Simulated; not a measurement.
SiI2: reading a single point

```
Si I
1.0
     2.07248    3.59438   -0.00379
    -2.05490    3.58423   -0.02851
     0.04006   -0.03021    6.67691
Si I
1 2
Cartesian
  -0.0067 0.3301 0.1493
  0.0563 2.6422 1.7992
  0.1098 2.2691 4.7542
```

The numbers come from plane-wave PAW DFT: r2SCAN, no spin polarisation, 500 eV, 5×5×3 Γ-centred k points, fermi-dirac occupations (width 0.1 eV). Nothing was relaxed.

**Question.** What does the stress say?

**Answer.** The pressure is 4.7 GPa (compression positive), so with the atoms held at these fractions the cell would first expand; the forces are large, so a full relaxation may end otherwise. The principal stresses -0.8, 1.0, 13.9 GPa differ, so its shape would change too.

**Question.** What is the character of the valence top and the conduction bottom?

**Answer.** Within 0.7 eV of the edges, the states project mainly on I p (71 %) and Si p (14 %) below the gap and on Si p (60 %) and I p (30 %) above it.

**Question.** Metal or insulator? Give the gap.

**Answer.** The gap on the k mesh is 0.71 eV; the mesh may miss the band edges, so the true gap of this level can be smaller.

**Question.** Give the Bader charges.

**Answer.** Bader charges in e: Si +0.65, I -0.36 to -0.29. In the mean Si gives up most and I takes most.

Origin: a known structure type with other elements, at an estimated volume, so it need not be a known compound. Caveats: an odd or shifted mesh can miss the band edges, so this level's true gap may be smaller; no spin-orbit coupling, which can shift this gap by tenths of an eV; atoms or cell far from equilibrium.

Time and hardware: the run behind this (3 atoms in its input) needed 45 s of wall time on one thread (processor not recorded). The program was a development build.
